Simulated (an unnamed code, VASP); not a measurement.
WS2 in VASP and in the unnamed code

INCAR

```
PREC = Accurate
ENCUT = 520
EDIFF = 1E-6
ISMEAR = 0
SIGMA = 0.04
LREAL = F
LASPH = T
NELM = 100
ALGO = Normal
ISIF = 2
LWAVE = F
LCHARG = F
LDIPOL = T
IDIPOL = 3
DIPOL = 0.5 0.5 0.380
GGA = PS
IVDW = 12
NBANDS = 20
```

KPOINTS

```
Automatic mesh
0
Gamma
  12 12 1
```

File POSCAR:

```
WS2
1.0
    3.1496203250      0.0000000000      0.0000000000
   -1.5748101625      2.7276512137      0.0000000000
    0.0000000000      0.0000000000     24.5400000000
S W
2 1
Direct
    0.6666666667      0.3333333333      0.3163667093
    0.6666666667      0.3333333333      0.4435930074
    0.3333333333      0.6666666667      0.3800033138
```

Input for the unnamed code:

```yaml
crystal:
  lattice:
    - [3.149620325, 0.0, 0.0]
    - [-1.5748101625, 2.7276512137, 0.0]
    - [0.0, 0.0, 24.54]
  atoms:
    - { symbol: S, position: [0.6666666667, 0.3333333333, 0.3163667093] }
    - { symbol: W, position: [0.3333333333, 0.6666666667, 0.3800033138] }
    - { symbol: S, position: [0.6666666667, 0.3333333333, 0.4435930074] }
basis:
  ecutwfc: 420
kpoints:
  mp_grid: { grid: [12, 12, 1] }
hamiltonian:
  xc: pbesol
  dispersion: d3bj
scf:
  occupations: { method: gaussian, width: 0.04 }
  n_extra_bands: 7
  max_iter: 160
output:
  forces: true
  eigenvalues: true
  write_density: true
  write_potential: true
  elf: true
  volumetric_format: npy
efield:
  axis: 3
  dipole_correction: true
```

Alike in both runs: task single point; functional PBEsol; dispersion D3(BJ); k mesh 12 × 12 × 1; occupations gaussian, width 0.04 eV; no spin polarisation.

|  | VASP | unnamed code |
| --- | --- | --- |
| version | VASP 6.6.1 | unnamed code |
| potentials or method | VASP PAW PBE potentials, release 64 (S, W_sv) | scalar-relativistic, plane waves, PAW |
| plane-wave cutoff (eV) | 520 | 420 |
| valence electrons in the cell | 26 | 26 |

|  | VASP | unnamed code | unnamed code less VASP |
| --- | --- | --- | --- |
| gap on the k mesh at the Fermi level (eV) | 1.91 | 1.91 | -0.005 |
| least direct gap on the mesh (eV) | 1.91 | 1.91 | -0.005 |
| rms of the force components (eV/Å) | 0.030 | 0.020 | -0.0101 |

The functional is the same, so the differences come from potentials, cutoffs and numerics.

Caveats: the PAW data sets were made with another functional, which shifts forces and pressure a little (VASP); spin-orbit coupling is left out, which moves the levels of the heavy elements. A hybrid or GW would open this gap; PBEsol tends to underestimate it.

How long it took:

- unnamed code: 2.5 s of wall time on 2 threads of an AMD EPYC 9R45 (Zen 5), started by `dft run input.yaml --threads 2 --pin off --max-ram 5120MiB --backend cpu --events-out ev --progress --plain --runs-dir out`.

Each time is that of a single run on a host shared with other jobs, which can slow it. A time includes anything else that the run computed. The unnamed code was a development build.
